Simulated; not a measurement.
The calculation used DFT PBE, scalar-relativistic, plane waves, PAW. All cells share a 420 eV cutoff and Γ-centred k meshes spaced about 0.3 Å⁻¹ or finer (0.25 for metals, 2π included). No spin polarisation.

These are static total energies at zero pressure.

Two relaxed structures of Ba3Bi2:

A.

```cif
data_structure
_symmetry_space_group_name_H-M 'P-4m2'
_symmetry_Int_Tables_number 115
_cell_length_a 5.0216
_cell_length_b 5.0216
_cell_length_c 9.6374
_cell_angle_alpha 90.000
_cell_angle_beta 90.000
_cell_angle_gamma 90.000
_cell_volume 243.02
loop_
_atom_site_label
_atom_site_type_symbol
_atom_site_symmetry_multiplicity
_atom_site_Wyckoff_symbol
_atom_site_fract_x
_atom_site_fract_y
_atom_site_fract_z
_atom_site_occupancy
Ba1 Ba 2 g 0.00000 0.50000 0.35918 1
Ba2 Ba 1 b 0.50000 0.50000 0.00000 1
Bi1 Bi 2 g 0.50000 0.00000 0.26432 1
```

B.

```cif
data_structure
_symmetry_space_group_name_H-M 'P4/mbm'
_symmetry_Int_Tables_number 127
_cell_length_a 9.7679
_cell_length_b 9.7679
_cell_length_c 4.6546
_cell_angle_alpha 90.000
_cell_angle_beta 90.000
_cell_angle_gamma 90.000
_cell_volume 444.11
loop_
_atom_site_label
_atom_site_type_symbol
_atom_site_symmetry_multiplicity
_atom_site_Wyckoff_symbol
_atom_site_fract_x
_atom_site_fract_y
_atom_site_fract_z
_atom_site_occupancy
Ba1 Ba 4 g 0.86618 0.63382 0.00000 1
Ba2 Ba 2 b 0.50000 0.50000 0.50000 1
Bi1 Bi 4 h 0.66812 0.83188 0.50000 1
```

Question: Which form is favoured at zero pressure, and by what margin per atom?

Answer: A is lower, by 15 meV/atom. A has space group P-4m2 (No. 115), 48.6 Å³/atom and no gap on its mesh; B has space group P4/mbm (No. 127), 44.4 Å³/atom and no gap. Counting all near atoms (those within 1.25 times the shortest distance at each site; a plus sign parts nearer from farther groups; a slash parts the counts of unlike sites), A has Ba 4+4/5+6, Bi 7 and B has Ba 7+4/4+8, Bi 8. The lower one is the more open, so pressure narrows the difference. In A, Ba on a site of symmetry 2mm is surrounded by 5 Bi at 3.63–3.67 Å and 6 Ba at 4.28–4.47 Å; Ba on a site of symmetry -4m2 has 4 Bi at 3.58 Å and 4 Ba at 4.28 Å; Bi is surrounded by 7 Ba at 3.58–3.67 Å. In B, Ba on a site of symmetry m2m has 6 Bi at 3.59–3.77 Å, 1 Ba at 3.70 Å and 6 Ba at 4.46–4.65 Å; Ba on a site of symmetry 4/m has 4 Bi at 3.63 Å and 10 Ba at 4.46–4.65 Å; Bi has 8 Ba at 3.59–3.77 Å. Both come from trial cells of a structure search, whose lowest cell (P-3m1, 47.4 Å³/atom) lies 37 meV/atom below the lower of the two.

Spin–orbit coupling, which can matter for Bi, is left out. With atoms moved at random, B ended within 5 meV/atom of its own energy, in a cell of lower symmetry. With atoms moved at random, A came back. Some types were kept out of the candidates beforehand, so the set may lack a known form.

Cost: 3 of the runs behind this (PBE cell relaxation; inputs of 5 to 10 atoms) needed 26 s to 1.9 min of wall time each, on one thread of AMD EPYC 9R45 (Zen 5). Launch command: `dft run input.yaml --threads 1 --pin off --max-ram 2560MiB --backend cpu --events-out ev --progress --plain --runs-dir out`. The hosts were shared, so the times are rough. The program was a development build.
